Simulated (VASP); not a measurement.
# NaH (Pm-3m) in VASP: a series of runs

Runs on NaH. Level: LDA. Tasks: elastic constants.

Program: VASP 6.6.1. These are calculated values, not measurements. Logs are shortened: lines on timing, memory, paths and dates and some standing lists are left out, and cuts for length are marked.

## Step 1: Starting point

It takes space group Pm-3m (No. 221, cubic). Conventional cell: a = 2.873 Å, b = 2.873 Å, c = 2.873 Å, α = 90.00°, β = 90.00°, γ = 90.00°. Na (site symmetry m-3m) has 8 H at 2.49 Å as nearest neighbours. Around H (site symmetry m-3m) lie 8 Na at 2.49 Å.

The cell comes from a database or a generator and needn't be the stable form of this composition.

## Step 2: Elastic constants, LDA

File INCAR:

```
SYSTEM = NaH
PREC = Accurate
ENCUT = 600
EDIFF = 1E-8
ISMEAR = 0
SIGMA = 0.01
LREAL = .False.
LASPH = .True.
NELM = 100
ALGO = Normal
ISIF = 3
LWAVE = .False.
LCHARG = .False.
GGA = CA
NBANDS = 11
IBRION = 6
NFREE = 2
POTIM = 0.015
NSW = 1
```

File KPOINTS:

```
Automatic mesh
0
Gamma
  12 12 12
  0 0 0
```

File POSCAR:

```
NaH
1.0
    2.8735000000      0.0000000000      0.0000000000
    0.0000000000      2.8735000000      0.0000000000
    0.0000000000      0.0000000000      2.8735000000
Na H
1 1
Direct
    0.0000000000      0.0000000000      0.0000000000
    0.5000000000      0.5000000000      0.5000000000
```

Potentials or basis: VASP PAW LDA potentials, release 64 (Na_pv, H).

The run is started by

```bash
> cat potpaw_LDA.64/Na_pv/POTCAR potpaw_LDA.64/H/POTCAR > POTCAR
> mpirun -np 1 vasp_std > vasp.out
```

OUTCAR:

```text
SYSTEM = NaH
   PREC = Accurate
   ENCUT = 600
   EDIFF = 1E-8
   ISMEAR = 0
   LREAL = .False.
   LASPH = .True.
   NELM = 100
   ISIF = 3
   GGA = CA
   IBRION = 6
   NFREE = 2
   POTIM = 0.015
   NSW = 1

 ion  position               nearest neighbor table
   1  0.000  0.000  0.000-
   2  0.500  0.500  0.500-

  LATTYP: Found a simple cubic cell.
 ALAT       =     2.8735000000

  Lattice vectors:

 A1 = (   2.8735000000,   0.0000000000,   0.0000000000)
 A2 = (   0.0000000000,   2.8735000000,   0.0000000000)
 A3 = (   0.0000000000,   0.0000000000,   2.8735000000)

Analysis of symmetry for initial positions (statically):
=====================================================================
 Subroutine PRICEL returns:
 Original cell was already a primitive cell.

 Routine SETGRP: Setting up the symmetry group for a
 simple cubic supercell.

 Subroutine GETGRP returns: Found 48 space group operations
 (whereof 48 operations were pure point group operations)
 out of a pool of 48 trial point group operations.

The static configuration has the point symmetry O_h .

Analysis of symmetry for dynamics (positions and initial velocities):
=====================================================================
 Subroutine PRICEL returns:
 Original cell was already a primitive cell.

 Routine SETGRP: Setting up the symmetry group for a
 simple cubic supercell.

 Subroutine GETGRP returns: Found 48 space group operations
 (whereof 48 operations were pure point group operations)
 out of a pool of 48 trial point group operations.

The dynamic configuration has the point symmetry O_h .

 Subroutine INISYM returns: Found 48 space group operations
 (whereof 48 operations are pure point group operations),
 and found     1 'primitive' translations

----------------------------------------------------------------------------------------

                                     Primitive cell

  volume of cell :      23.7265

  direct lattice vectors                    reciprocal lattice vectors
     2.873500000  0.000000000  0.000000000     0.348007656  0.000000000  0.000000000
     0.000000000  2.873500000  0.000000000     0.000000000  0.348007656  0.000000000
     0.000000000  0.000000000  2.873500000     0.000000000  0.000000000  0.348007656

  length of vectors
     2.873500000  2.873500000  2.873500000     0.348007656  0.348007656  0.348007656

  position of ions in fractional coordinates (direct lattice)
     0.000000000  0.000000000  0.000000000
     0.500000000  0.500000000  0.500000000

  ion indices of the primitive-cell ions
   primitive index   ion index
                 1           1
                 2           2

----------------------------------------------------------------------------------------

 KPOINTS: Automatic mesh

Automatic generation of k-mesh.
 Grid dimensions read from file:
 generate k-points for:   12   12   12

 Generating k-lattice:

  Cartesian coordinates                     Fractional coordinates (reciprocal lattice)
     0.029000638  0.000000000  0.000000000     0.083333333  0.000000000  0.000000000
     0.000000000  0.029000638  0.000000000     0.000000000  0.083333333  0.000000000
     0.000000000  0.000000000  0.029000638     0.000000000  0.000000000  0.083333333

  Length of vectors
     0.029000638  0.029000638  0.029000638

[... 109 lines left out ...]
  Direction    XX          YY          ZZ          XY          YZ          ZX
  --------------------------------------------------------------------------------------
  -------------------------------------------------------------------------------------
  Total       -0.0028040     -0.0028040     -0.0028040     -0.0000000     -0.0000000      0.0000000
  in kB       -0.1893469     -0.1893469     -0.1893469     -0.0000000     -0.0000000      0.0000000
  external PRESSURE =      -0.1893469 kB  Pullay stress =       0.0000000 kB
[... 89 lines left out ...]
  FREE ENERGIE OF THE ION-ELECTRON SYSTEM (eV)
  ---------------------------------------------------
  free  energy   TOTEN  =        -5.1062910588 eV

  energy  without entropy=       -5.1062910588  energy(sigma->0) =       -5.10629106

[... ionic steps 4 to 14 ...]

--------------------------------------- Ionic step       15  -------------------------------------------

 number of electron       8.0000001 magnetization

------------------------ aborting loop because EDIFF is reached ----------------------------------------
[... 67 lines left out ...]
--------------------------------------- Ionic step       17  -------------------------------------------

 number of electron       8.0000003 magnetization

 Free energy of the ion-electron system (eV)
  ---------------------------------------------------
  ext. energy  EPLUGINS =         0.00000000
  ---------------------------------------------------
  free energy    TOTEN  =        -5.10806462 eV

  energy without entropy =       -5.10806462  energy(sigma->0) =       -5.10806462

 E-fermi :   1.8484     XC(G=0):  -8.9348

 val. band max:        1.7559974442   @ k =   0.5000   0.5000   0.5000
 cond. band min:       2.3162480232   @ k =   0.5000   0.0000   0.0000
 fundamental gap:      0.5602505789
 Fermi energy:         1.8484163629

 k-point     1 :       0.0000    0.0000    0.0000
  band No.  band energies     occupation
      1     -22.9810      2.00000
      2     -22.9810      2.00000
      3     -22.9810      2.00000
      4      -4.8449      2.00000
      5      10.9488      0.00000
      6      12.5205      0.00000
      7      12.5211      0.00000
      8      14.4122      0.00000
      9      14.4122      0.00000
     10      14.4150      0.00000
     11      28.0194      0.00000
[... 309 lines left out ...]
 k-point    24 :       0.4167    0.3333    0.0000
  band No.  band energies     occupation
      1     -23.1724      2.00000
      2     -23.1251      2.00000
      3     -22.9469      2.00000
      4      -1.1166      2.00000
      5       4.7232      0.00000
      6       6.8810      0.00000
      7      11.1062      0.00000
      8      16.2774      0.00000
      9      17.9791      0.00000
     10      20.8910      0.00000
     11      22.1238      0.00000

 [... further k-points ...]

------------------------ aborting loop because EDIFF is reached ----------------------------------------

  FORCE on cell =-STRESS in cart. coord.  units (eV):
  Direction    XX          YY          ZZ          XY          YZ          ZX
  --------------------------------------------------------------------------------------
  -------------------------------------------------------------------------------------
  Total       -0.0024793     -0.0025278     -0.0025278      0.0000000      0.0000000      0.0000000
  in kB       -0.1674209     -0.1706933     -0.1706933      0.0000000      0.0000000      0.0000000
  external PRESSURE =      -0.1696025 kB  Pullay stress =       0.0000000 kB
[... 17 lines left out ...]
  FREE ENERGIE OF THE ION-ELECTRON SYSTEM (eV)
  ---------------------------------------------------
  free  energy   TOTEN  =        -5.1080646156 eV

  energy  without entropy=       -5.1080646156  energy(sigma->0) =       -5.10806462

 INTERNAL STRAIN TENSORS FROM STRAINED CELLS
 ============================================

 INTERNAL STRAIN TENSOR FOR ION    1 for displacements in x,y,z  (eV/Angst):
          X           Y           Z          XY          YZ          ZX
  --------------------------------------------------------------------------------
  x     0.00000     0.00000     0.00000     0.00000     0.00000    -0.00000
  y     0.00000     0.00000     0.00000     0.00000     0.00000     0.00000
  z     0.00000     0.00000     0.00000     0.00000    -0.00000     0.00000

 INTERNAL STRAIN TENSORS FROM DISPLACED ATOMS
 ============================================

 INTERNAL STRAIN TENSOR FOR ION    1 for displacements in x,y,z  (eV/Angst):
          X           Y           Z          XY          YZ          ZX
  --------------------------------------------------------------------------------
  x     0.00000     0.00000     0.00000     0.00000     0.00000     0.00000
  y     0.00000     0.00000     0.00000     0.00000     0.00000     0.00000
  z     0.00000     0.00000     0.00000     0.00000     0.00000     0.00000

 INTERNAL STRAIN TENSOR FOR ION    2 for displacements in x,y,z  (eV/Angst):
          X           Y           Z          XY          YZ          ZX
  --------------------------------------------------------------------------------
  x     0.00000     0.00000     0.00000     0.00000     0.00000     0.00000
  y     0.00000     0.00000     0.00000     0.00000     0.00000     0.00000
  z     0.00000     0.00000     0.00000     0.00000     0.00000     0.00000

 Eigenvectors and eigenvalues of the dynamical matrix
 ----------------------------------------------------

   1 f  =   12.386984 THz    77.829716 2PiTHz  413.185314 cm-1    51.228427 meV
             X         Y         Z           dx          dy          dz
      0.000000  0.000000  0.000000     0.000000    0.205851    0.000000
      1.436750  1.436750  1.436750    -0.000000   -0.978583    0.000000
[... 21 lines left out ...]
   6 f/i=    0.021316 THz     0.133932 2PiTHz    0.711024 cm-1     0.088156 meV
             X         Y         Z           dx          dy          dz
      0.000000  0.000000  0.000000    -0.052332   -0.976593   -0.033956
      1.436750  1.436750  1.436750    -0.011008   -0.205432   -0.007143

--------------------------------------------------------------------------------------------------------

 ELASTIC MODULI CONTR FROM IONIC RELAXATION (kBar)
 Direction    XX          YY          ZZ          XY          YZ          ZX
 --------------------------------------------------------------------------------
 XX           0.0000      0.0000      0.0000      0.0000      0.0000      0.0000
 YY           0.0000      0.0000      0.0000      0.0000      0.0000      0.0000
 ZZ           0.0000      0.0000      0.0000      0.0000      0.0000      0.0000
 XY           0.0000      0.0000      0.0000      0.0000      0.0000      0.0000
 YZ           0.0000      0.0000      0.0000      0.0000      0.0000      0.0000
 ZX           0.0000      0.0000      0.0000      0.0000      0.0000      0.0000
 --------------------------------------------------------------------------------

 TOTAL ELASTIC MODULI (kBar)
 Direction    XX          YY          ZZ          XY          YZ          ZX
 --------------------------------------------------------------------------------
 XX        1107.3618   -137.3222   -137.3222     -0.0000     -0.0000     -0.0000
 YY        -137.3222   1107.3618   -137.3222      0.0000      0.0000      0.0000
 ZZ        -137.3222   -137.3222   1107.3618      0.0000     -0.0000     -0.0000
 XY          -0.0000      0.0000      0.0000    -42.0112      0.0000      0.0000
 YZ          -0.0000      0.0000     -0.0000      0.0000    -42.0112      0.0000
 ZX          -0.0000      0.0000     -0.0000      0.0000      0.0000    -42.0112
 --------------------------------------------------------------------------------
```

Run time: 7.2 min. Hardware: 1 thread of Intel Xeon Platinum 8375C at 2.90GHz (Ice Lake), shared host; peak memory 0.36 GiB.

Results:

```
Elastic constants C11, C12, C44                         : 111, -14, -4 GPa
Voigt bulk modulus                                      : 28 GPa
Highest phonon frequency at Γ, LO-TO splitting left out : 413 cm⁻¹
```

Phonon frequencies in cm⁻¹ (negative: imaginary):
| q point | frequencies |
| --- | --- |
| (0.000, 0.000, 0.000) | -1 -1 -1 413 413 413 |

Elastic tensor in Voigt notation (GPa, in the Cartesian axes of the cell as first typed):
```
111 -14 -14   0   0   0
-14 111 -14   0   0   0
-14 -14 111   0   0   0
  0   0   0  -4   0   0
  0   0   0   0  -4   0
  0   0   0   0   0  -4
```

Clamped-ion elastic tensor (GPa):
```
111 -14 -14   0   0   0
-14 111 -14   0   0   0
-14 -14 111   0   0   0
  0   0   0  -4   0   0
  0   0   0   0  -4   0
  0   0   0   0   0  -4
```

Caveat: the elastic tensor has a negative eigenvalue, so either the cell is unstable as it stands or the mesh is too thin.

## Step 3: Elastic constants, LDA

File INCAR:

```
SYSTEM = NaH
ALGO = Normal ; EDIFF = 1E-8
ENCUT = 600 ; IBRION = 6
ISIF = 3 ; ISMEAR = 0
LASPH = .True. ; LCHARG = .True.
LREAL = .False. ; LWAVE = .False.
NELM = 100 ; NFREE = 2
NSW = 1 ; POTIM = 0.015
PREC = Accurate ; SIGMA = 0.01
```

File KPOINTS:

```
k-points
0
Gamma
  2 2 2
  0 0 0
```

POSCAR is that of step 2.

Potentials or basis: VASP PAW LDA potentials, release 64 (Na_pv, H).

The run is started by

```bash
> cat potpaw_LDA.64/Na_pv/POTCAR potpaw_LDA.64/H/POTCAR > POTCAR
> mpirun -np 1 vasp_std > vasp.out
```

Wall time 24 s (1 thread of Intel Xeon Platinum 8375C at 2.90GHz (Ice Lake), shared host); peak memory 0.13 GiB.

Results (log left out):

| Item | Value |
| --- | --- |
| Elastic constants C11, C12, C44 | 103, -3, -25 GPa |
| Voigt bulk modulus | 33 GPa |
| Highest phonon frequency at Γ, LO-TO splitting left out | 158 cm⁻¹ |

Phonon frequencies in cm⁻¹ (negative: imaginary):
```
              q point           frequencies
(0.000, 0.000, 0.000)  -2 -2 -2 158 158 158
```

Elastic tensor in Voigt notation (GPa, in the Cartesian axes of the cell as first typed):
```
103  -3  -3   0   0   0
 -3 103  -3   0   0   0
 -3  -3 103   0   0   0
  0   0   0 -25   0   0
  0   0   0   0 -25   0
  0   0   0   0   0 -25
```

Clamped-ion elastic tensor (GPa):
```
103  -3  -3   0   0   0
 -3 103  -3   0   0   0
 -3  -3 103   0   0   0
  0   0   0 -25   0   0
  0   0   0   0 -25   0
  0   0   0   0   0 -25
```

Note on the elastic constants: the cell is under a pressure of 3.9 GPa, the mean of the first three numbers on OUTCAR's first "in kB" line. That line isn't among those quoted here. By convention, VASP's IBRION = 6 tables give the curvature of the energy in logarithmic strain, while the moduli and stability follow from the slopes of stress against strain. In a stressed cell the two differ by the pressure in the nine constants of the upper-left block (C11, C12, …, C33). So 3.9 GPa was added to those nine, and the others, such as C44, are unchanged. That makes C11 103 GPa in place of 99, and the Voigt bulk modulus 33 GPa in place of 29.

Caveat: the k mesh is coarse (spacing up to 1.09 Å⁻¹), so the values aren't converged; the cell is under stress, which shifts elastic constants; the elastic tensor has a negative eigenvalue, so either the cell is unstable as it stands or the mesh is too thin.
